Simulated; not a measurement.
All numbers below come from an electronic-structure code, DFT PBE, scalar-relativistic, plane waves, PAW. All cells share a 420 eV cutoff and Γ-centred k meshes spaced about 0.3 Å⁻¹ or finer (0.25 for metals, 2π included). No spin polarisation in the final relaxations.

These are static total energies at zero pressure. All come from trial cells, and lower structures may exist.

Problem. Order these relaxed structures of MgRe by energy, lowest first, with the energy over the lowest of them.
A.

```
Mg Re
1.0
     0.00000    3.14764    3.14764
     3.14764    0.00000    3.14764
     3.14764    3.14764    0.00000
Mg Re
2 2
Cartesian
  4.7215 4.7215 4.7215
  3.1476 3.1476 3.1476
  0.0000 0.0000 0.0000
  1.5738 1.5738 1.5738
```

B.

```
Mg Re
1.0
     2.61623    0.00000    0.00000
     0.00000    2.69408    0.00000
     0.00000    0.00000    4.88220
Mg Re
1 1
Cartesian
  0.0000 1.3470 2.4411
  0.0000 0.0000 0.0000
```

C.

```
Mg Re
1.0
     2.80121    0.00000    0.00000
    -1.40060    2.42592    0.00000
     0.00000    0.00000    4.72681
Mg Re
1 1
Direct
  0.33333 0.66667 0.00000
  0.66667 0.33333 0.50000
```

Solution. A (0 meV/atom), C (208 meV/atom), B (591 meV/atom). Forms: A NaTl (B32) type, Fd-3m; C Mg and Re ordered on hcp sites, P-6m2; B Pmmm. Counting all near atoms (those within 1.25 times the shortest distance at each site; a plus sign parts nearer from farther groups): A has Mg 8+6, Re 8+6; C has Mg 12, Re 12; B has Mg 8, Re 8. Even the lowest lies +0.16 eV/atom against the elements.

These runs have no spin–orbit coupling, which can matter for Re. With atoms moved at random, Fd-3m came back. Without a clear test, and held by symmetry: P-6m2 and Pmmm. Some candidate types were left out of the draw beforehand, so a known form may be missing.

Cost: 6 of the runs behind this (PBE cell relaxation; inputs of 2 to 4 atoms) took 38 s to 2.9 min of wall time each (median 95 s), on one thread of Intel Xeon at 2.5 GHz (Skylake/Cascade Lake). Launch command: `dft run input.yaml --threads 1 --pin off --max-ram 2560MiB --backend cpu --events-out ev --progress --plain --runs-dir out`. The hosts were shared with other jobs. The program was a development build.
